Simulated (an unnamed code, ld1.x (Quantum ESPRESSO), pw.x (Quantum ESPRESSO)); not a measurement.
# From atom to crystal: TM potential for Zr

- Element: Zr (Z = 40)
- Generator: ld1.x (Quantum ESPRESSO) 7.5
- Type: norm-conserving Troullier–Martins (Kleinman–Bylander form)
- Functional: PBE
- Relativity: scalar-relativistic
- Frozen core: [Kr]
- Valence charge: 4
- Reference configuration: 4d2 5s2 5p0
- Partial waves: 5p (bound, empty): rc 2.95 bohr; 4d (bound): rc 2.60 bohr; 5s (bound): rc 2.50 bohr
- Local potential: the s channel
- Core correction: none

Atomic tests: cutoffs needed: 25 Ry and 30 Ry (the cutoffs (Ry, on a coarse ladder) from which the occupation-weighted sum of valence levels, in a spherical-Bessel basis at the reference potential, stays within 10 and 1 mRy of its value at 400 Ry); ghost test: no extra level below or beside the all-electron valence levels (p, d, s, f tested) (spherical-Bessel basis up to 400 Ry, 20 bohr box); largest excitation error: +294 meV (all-electron minus pseudo) for 4d1 5s0 5p0, out of 7 test configurations.

Crystal test: fcc Zr in pw.x 7.5, no spin, 13³ k-points, Fermi–Dirac smearing 0.01 Ry, cutoffs 40/160 Ry. The lattice is a test structure that the element need not adopt, and mesh and smearing are coarse.

pw.x input:

```
&control
  calculation='scf', prefix='x', pseudo_dir='./', outdir='./tmp', tstress=.true., disk_io='low'
/
&system
  ibrav=0, nat=1, ntyp=1, ecutwfc=40, ecutrho=160, nbnd=9,
  occupations='smearing', smearing='fd', degauss=0.01
/
&electrons
  conv_thr=1e-09, mixing_beta=0.4, electron_maxstep=70
/
ATOMIC_SPECIES
Zr 1.0 Zr.UPF
CELL_PARAMETERS angstrom
  0.00000000 2.26464521 2.26464521
  2.26464521 0.00000000 2.26464521
  2.26464521 2.26464521 0.00000000
ATOMIC_POSITIONS crystal
Zr 0.0000 0.0000 0.0000
K_POINTS automatic
13 13 13 0 0 0
```

```bash
pw.x < Zr.scf.in > Zr.scf.out
```

**Question.** How does the run end?

**Answer.** It converges; the pressure is 6.63 GPa against 0.31 GPa from all-electron LAPW. This is a poor potential for the solid. The log shows:

```
     kinetic-energy cutoff     =      40.0000  Ry
     charge density cutoff     =     160.0000  Ry
     scf convergence threshold =      1.0E-09
     Exchange-correlation= PBE
     number of k points=    84  Fermi-Dirac smearing, width (Ry)=  0.0100
     iteration #  1     ecut=    40.00 Ry     beta= 0.40
     total energy              =      -6.03247722 Ry
     estimated scf accuracy    <       0.00532014 Ry
     iteration #  2     ecut=    40.00 Ry     beta= 0.40
     total energy              =      -6.03256569 Ry
     estimated scf accuracy    <       0.00142356 Ry
     iteration #  3     ecut=    40.00 Ry     beta= 0.40
     total energy              =      -6.03278119 Ry
     estimated scf accuracy    <       0.00004044 Ry
     iteration #  4     ecut=    40.00 Ry     beta= 0.40
     total energy              =      -6.03279504 Ry
     estimated scf accuracy    <       0.00000348 Ry
     [... 2 iterations left out ...]
     iteration #  7     ecut=    40.00 Ry     beta= 0.40
     total energy              =      -6.03279595 Ry
     estimated scf accuracy    <          3.0E-09 Ry
     iteration #  8     ecut=    40.00 Ry     beta= 0.40
     total energy              =      -6.03279595 Ry
     estimated scf accuracy    <          1.8E-09 Ry
     iteration #  9     ecut=    40.00 Ry     beta= 0.40
     total energy              =      -6.03279595 Ry
     estimated scf accuracy    <          1.2E-09 Ry
     iteration # 10     ecut=    40.00 Ry     beta= 0.40
     the Fermi energy is     8.2382 ev
!    total energy              =      -6.03279595 Ry
     estimated scf accuracy    <          1.5E-10 Ry
     smearing contrib. (-TS)   =      -0.00678724 Ry
     The total energy is F=E-TS. E is the sum of the following terms:
     one-electron contribution =       4.63223567 Ry
     hartree contribution      =       0.03620119 Ry
     xc contribution           =      -2.12372720 Ry
     ewald contribution        =      -8.57071837 Ry
     convergence has been achieved in  10 iterations
          total   stress  (Ry/bohr**3)                   (kbar)     P=       66.26
```

Run time: one of the runs behind this took 1.2 s (wall time) on one thread of Arm Neoverse V2. The machine was shared, so the time is rough.
